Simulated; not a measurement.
The calculation used an electronic-structure code, DFT PBE, scalar-relativistic, plane waves, PAW. All cells share a 420 eV cutoff and Γ-centred k meshes spaced at most about 0.3 Å⁻¹ (about 0.25 or finer for metals, 2π included). No spin polarisation.

These are static total energies at zero pressure.

Compare these two cells of Si₂F₃, each relaxed at this level.

1.

Space group C2/m (No. 12). a = 5.011 Å, b = 2.646 Å, c = 10.077 Å, α = 90.00°, β = 96.92°, γ = 90.00°
```
atom  site  symmetry       x       y       z
  Si    4i         m  0.9534  0.5000  0.3079
   F    2c       2/m  0.0000  0.0000  0.5000
   F    4i         m  0.5817  0.5000  0.8370
```

2.

Space group R32:H (No. 155). a = 7.817 Å, b = 7.817 Å, c = 6.085 Å, α = 90.00°, β = 90.00°, γ = 120.00°
| atom | site | symmetry | x | y | z |
| --- | --- | --- | --- | --- | --- |
| Si | 6c | 3. | 0.0000 | 0.0000 | 0.2245 |
| F | 9d | .2 | 0.8393 | 0.3333 | 0.3333 |

Question: Which would you expect to be lower, and how large is the difference?

Answer: They are level within the accuracy (1 meV/atom apart, with cell 2 the lower in these runs). Cell 1 has space group C2/m (No. 12), 13.3 Å³/atom and no gap on its mesh; cell 2 has space group R32 (No. 155), 21.5 Å³/atom and no gap. Counting F atoms around Si (those within 1.25 times the shortest such distance or 1.15 times the sum of covalent radii, 1.27 where that leaves under three; a plus sign parts nearer from farther groups), cell 1 has Si 2+2 and cell 2 has Si 3. In cell 1, Si is surrounded by 2 F at 1.96 Å and 2 F at 2.33 Å; around F on a site of symmetry 2/m lie 4 Si at 2.33 Å and 2 F at 2.65 Å; F on a site of symmetry m has 2 Si at 1.96 Å. In cell 2, Si is surrounded by 3 F at 1.92 Å; around F lie 2 Si at 1.92 Å and 2 F at 2.34 Å. Both come from invented guesses. The lowest form computed isn't among them: it has space group R-3m (No. 166), 14.9 Å³/atom and lies 254 meV/atom below the best shown.

For metals, differences of a few meV/atom aren't resolved. Weakly bound directions are ill-defined at this level, which has no dispersion term (C2/m, R32), and this can change margins and order among such cells. In C2/m, R32 an odd number of electrons in the primitive cell allows no gap without spin; a larger cell or a magnetic state could open one. A magnetic state wasn't ruled out in cells without spin, among them C2/m, R32. Cells relaxed within their symmetry can be saddle points. Some structure types and database cells were kept out of the candidates from the start, so a known form may be missing.
